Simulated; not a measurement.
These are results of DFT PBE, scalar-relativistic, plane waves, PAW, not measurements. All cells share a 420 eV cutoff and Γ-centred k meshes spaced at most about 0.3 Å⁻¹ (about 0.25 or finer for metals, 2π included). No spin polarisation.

Temperature and zero-point effects are left out.

**Question.** Order these relaxed structures of Y3Si2F by energy, lowest first, with the energy over the lowest of them.
1.

```
CELL_PARAMETERS angstrom
7.44429 0.00000 0.00000
-3.72214 6.44694 0.00000
0.00000 0.00000 3.76254
ATOMIC_POSITIONS crystal
Y 0.50000 0.00000 0.50000
Y 0.50000 0.50000 0.50000
Y 0.00000 0.50000 0.50000
Si 0.33333 0.66667 0.00000
Si 0.66667 0.33333 0.00000
F 0.00000 0.00000 0.00000
```

2.

```
CELL_PARAMETERS angstrom
2.14749 1.23985 10.40965
-2.14749 1.23985 10.40965
0.00000 -2.47971 10.40965
ATOMIC_POSITIONS crystal
Y 0.00000 0.00000 0.00000
Y 0.42983 0.42983 0.42983
Y 0.57017 0.57017 0.57017
Si 0.72095 0.72095 0.72095
Si 0.27905 0.27905 0.27905
F 0.50000 0.50000 0.50000
```

3.

```
CELL_PARAMETERS angstrom
7.19421 0.00000 0.00000
-3.59710 6.23037 0.00000
0.00000 0.00000 3.92142
ATOMIC_POSITIONS crystal
Y 0.00000 0.50000 0.00000
Y 0.50000 0.00000 0.00000
Y 0.50000 0.50000 0.00000
Si 0.66667 0.33333 0.50000
Si 0.33333 0.66667 0.50000
F 0.00000 0.00000 0.00000
```

**Answer.** 2 (0 meV/atom), 3 (605 meV/atom), 1 (736 meV/atom). Forms: cell 2 R-3m; cell 3 P6/mmm; cell 1 P6/mmm. All come from invented guesses.

Cells relaxed within their symmetry can be saddle points. Some structure types and database cells were kept out of the candidates from the start, so a known form may be missing.
